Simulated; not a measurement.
## Two states of EuCo2Si2

```
CELL_PARAMETERS angstrom
0.00000 3.96192 0.00000
3.96192 0.00000 0.00000
1.98096 1.98096 -5.30301
ATOMIC_POSITIONS crystal
Si 0.37800 0.37800 0.24400
Si 0.62200 0.62200 0.75600
Co 0.75000 0.25000 0.50000
Co 0.25000 0.75000 0.50000
Eu 0.00000 0.00000 0.00000
```

Method: PBE, with U_eff = 5.04 eV on Co d (all-electron-ortho-atomic projectors); PAW, plane waves to 420 eV, 6×6×6 Γ-centred mesh, gaussian occupations (width 0.0225 eV), atoms fixed.

State A: Co3 up, Co4 down, Eu5 up (collinear spin). State B: Co3 up, Co4 up, Eu5 up (collinear spin).

Question: Compare the two self-consistent states.

Answer: State A is lower by 39.7 meV an atom at zero smearing.

| state | free energy (meV/atom) | largest moment in a small sphere (μB) | net moment (μB/cell) | gap on mesh (eV) | pressure (GPa) | largest force (eV/Å) |
| --- | --- | --- | --- | --- | --- | --- |
| A | 0.0 | 6.56 | 6.75 | metal | 4.2 | 0.62 |
| B | 39.8 | 6.58 | 10.31 | metal | 5.1 | 0.94 |

Origin: a known structure type with other elements, at an estimated volume, so it need not be a known compound. Caveats: the state breaks the symmetry of the cell.

Time and hardware: of two timed runs behind this (inputs of 5 atoms), the shorter needed 4 min of wall time and the longer 6.4 min, on one thread (processor not recorded). The program was a development build.
